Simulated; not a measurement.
Level: PBE, spin-orbit coupling; 420 eV; 7×7×7 Γ-centred mesh; fermi-dirac occupations (width 0.1 eV); the program, fixed geometry.

Computed maps in the lattice plane spanned by b (left to right, 4.99 Å, 15 points from zero) and c (bottom to top, 4.99 Å, 15 points from zero), 90° apart, at height 0.000 along a. The fields are smooth PAW ones with compensation charges, not the true ones near nuclei.

Valence density. Digits on a logarithmic scale: 0 up to 0.03 e/Å³, each further digit a factor of 1.6, 9 from 1.3 e/Å³ up:
```
899753222235799
998643333334689
876544444444567
554445566554445
333456788765433
223457999975432
223468999986432
223468999986432
223457999975432
333456788765433
554445566554445
876544444444567
998643333334689
899753222235799
789853222235898
```

Q: The cell is ThPb$_{3}$. Which atoms lie within 0.2 Å of this plane, and where (fractions of b and c)?

A: Th at (0.00, 0.00), Pb at (0.50, 0.50). The whole cell:
```xyz
4
Lattice="4.9862 0.0000 0.0000 0.0000 4.9862 0.0000 0.0000 0.0000 4.9862" Properties=species:S:1:pos:R:3 pbc="T T T"
Th    0.0000    0.0000    0.0000
Pb    0.0000    2.4931    2.4931
Pb    2.4931    0.0000    2.4931
Pb    2.4931    2.4931    0.0000
```

The state carries no moments; the state need not be the lowest.

Origin: a known structure type with other elements, at an estimated volume, so it need not be a known compound.

Cost: the run behind this (4 atoms in its input) took 46 s (wall time) on 2 threads (processor not recorded). The program was a development build.
